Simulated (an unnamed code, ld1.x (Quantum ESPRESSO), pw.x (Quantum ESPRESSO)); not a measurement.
# Equation-of-state test of one TM potential (rhenium)

- Element: Re (Z = 75)
- Generator: ld1.x (Quantum ESPRESSO) 7.5
- Type: norm-conserving Troullier–Martins (Kleinman–Bylander form)
- Functional: PBE
- Relativity: scalar-relativistic
- Frozen core: [Xe] 4f14
- Valence charge: 7
- Reference configuration: 5d5 6s2 6p0
- Partial waves: 6s (bound): rc 2.15 bohr; 5d (bound): rc 2.10 bohr; 6p (bound, empty): rc 3.50 bohr
- Local potential: the p channel
- Core correction: Bessel-smoothed model core inside 1.65 bohr

Atomic tests: cutoffs needed: 35 Ry and 40 Ry (the cutoffs (Ry, on a coarse ladder) from which the occupation-weighted sum of valence levels, in a spherical-Bessel basis at the reference potential, stays within 10 and 1 mRy of its value at 400 Ry); ghost test: no extra level below or beside the all-electron valence levels (s, d, p, f tested) (spherical-Bessel basis up to 400 Ry, 20 bohr box); largest excitation error: -316 meV (all-electron minus pseudo) for 5d4 6s0 6p0, out of 7 test configurations.

Crystal test: diamond Re in pw.x 7.5, no spin, 8³ k-points, Fermi–Dirac smearing 0.01 Ry, cutoffs 50/200 Ry. The reference is all-electron LAPW (unnamed code) with the same functional, mesh and smearing; V0 and B0 come from Birch–Murnaghan fits to the pressures at five volumes. Errors are pseudo minus all-electron; Δ is the rms difference of the E(V) curves that follow from these fits, minima aligned, over ±6 % about the mean V0. Mesh and smearing are coarse, so the numbers serve the comparison and aren't converged zero-temperature values; the lattice is a test structure that the element need not adopt.

```json
{"V (Å³/atom)": "21.456", "P all-electron (GPa)": "9.93", "P pseudo (GPa)": "33.74"}
{"V (Å³/atom)": "22.020", "P all-electron (GPa)": "4.57", "P pseudo (GPa)": "26.22"}
{"V (Å³/atom)": "22.585", "P all-electron (GPa)": "-0.13", "P pseudo (GPa)": "19.62"}
{"V (Å³/atom)": "23.150", "P all-electron (GPa)": "-4.26", "P pseudo (GPa)": "13.80"}
{"V (Å³/atom)": "23.714", "P all-electron (GPa)": "-7.88", "P pseudo (GPa)": "8.68"}
```

All-electron: a0 = 5.652 Å (V0 = 22.57 Å³/atom), B0 = 176.6 GPa.

Pseudopotential: mean pressure error (GPa): +19.97. The pressure does not cross zero within the volumes sampled, so no fit is given. The largest radius (3.50 bohr) exceeds half the bond length (2.31 bohr), so the spheres overlap, which is one possible source of error among others. This is a poor potential for the solid.

Q: At the middle volume, how do free energy and pressure move when the wave cutoff is lowered (ecutrho kept at four times it)?

A:

| cutoff (Ry) | shift of F (meV/atom) | shift of P (GPa) |
| --- | --- | --- |
| 22 | +2019.2 | -56.19 |
| 30 | +198.6 | -9.32 |
| 40 | +3.8 | +0.00 |

The run at the middle volume (29 k-points, 7 iterations) took about 8.2 s on one core of a shared host (Neoverse-V2, 32 threads, 247 GiB, load 21).
